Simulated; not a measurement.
Theory: DFT PBE, scalar-relativistic, plane waves, PAW. All cells share a 420 eV cutoff and Γ-centred k meshes spaced at most about 0.3 Å⁻¹ (about 0.25 or finer for metals, 2π included). No spin polarisation.

These are static total energies at zero pressure.

Compare these two cells of TaAl5B, each relaxed at this level.

1. Space group P-3m1 (No. 164), trigonal, a = 2.973 Å, c = 28.346 Å. Ta has 6 B at 2.42–2.43 Å, 3 Al at 2.83 Å, 6 Ta at 2.97 Å and 1 Ta at 3.43 Å; Al on its first site has 12 Al at 2.81–2.97 Å; Al on its second site has 12 Al at 2.81–2.97 Å; Al on its third site has 12 Al at 2.85–2.97 Å; B is surrounded by 3 B at 1.72 Å and 6 Ta at 2.42–2.43 Å; 2 more sites not described.

2. Space group P4/mmm (No. 123), tetragonal, a = 3.197 Å, c = 10.729 Å. Ta is surrounded by 4 B at 2.26 Å, 8 Al at 3.08 Å and 4 Ta at 3.20 Å; Al on a site of symmetry 4mm is surrounded by 1 B at 2.09 Å, 4 Al at 2.76 Å, 4 Ta at 3.08 Å and 5 Al at 3.20–3.27 Å; around Al on a second site of symmetry 4mm lie 8 Al at 2.76–2.82 Å, 4 Al at 3.20 Å and 1 Al at 3.38 Å; Al on a site of symmetry 4/mmm has 8 Al at 2.82 Å and 6 Al at 3.20–3.27 Å; B is surrounded by 2 Al at 2.09 Å and 4 Ta at 2.26 Å.

Question: Which is lower in energy, and by how much?

Answer: Cell 1 is lower, by 186 meV/atom. Cell 1 has space group P-3m1 (No. 164), 15.5 Å³/atom and no gap on its mesh; cell 2 has space group P4/mmm (No. 123), 15.7 Å³/atom and no gap. Counting Al or Ta atoms around B (for each partner element, those within 1.25 times its shortest distance or 1.15 times the sum of covalent radii, where it is the nearest in units of that sum or under 1.3; a plus sign parts groups by distance over the sum of covalent radii), cell 1 has B 6 and cell 2 has B 4+2. Cell 1 holds B–B nets (shortest 1.72 Å); in cell 2 the shortest B–B distance is 3.20 Å. Both come from invented guesses.

These runs have no spin–orbit coupling, which can matter for Ta. Cells relaxed within their symmetry can be saddle points.
